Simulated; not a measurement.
Crystal: TbO2, fluorite type, 3 atoms in the cell.

Method: r²SCAN, all-electron LAPW, point nucleus in a development build.

k-mesh 11×11×11 Γ-centred; Fermi–Dirac smearing of 0.1 eV; no spin polarisation; no spin–orbit coupling.

| V (Å³/atom) | a (Å) | E − E(min) (meV/atom) | P (GPa) |
| --- | --- | --- | --- |
| 11.378 | 5.1492 | 30.35 | 13.51 |
| 11.749 | 5.2046 | 7.56 | 6.37 |
| 12.120 | 5.2588 | 0.00 | 0.33 |
| 12.491 | 5.3120 | 5.33 | -4.79 |
| 12.862 | 5.3640 | 21.55 | -9.10 |

Task: Fit a third-order Birch–Murnaghan equation of state to the energies.

Result: V₀ = 12.142 Å³/atom (a₀ = 5.262 Å), B₀ = 180 GPa, B₀′ = 4.47.

The open f shell is treated without spin here, so this is a model state and not the ground state. With an open f shell the self-consistent state may not be the lowest one.
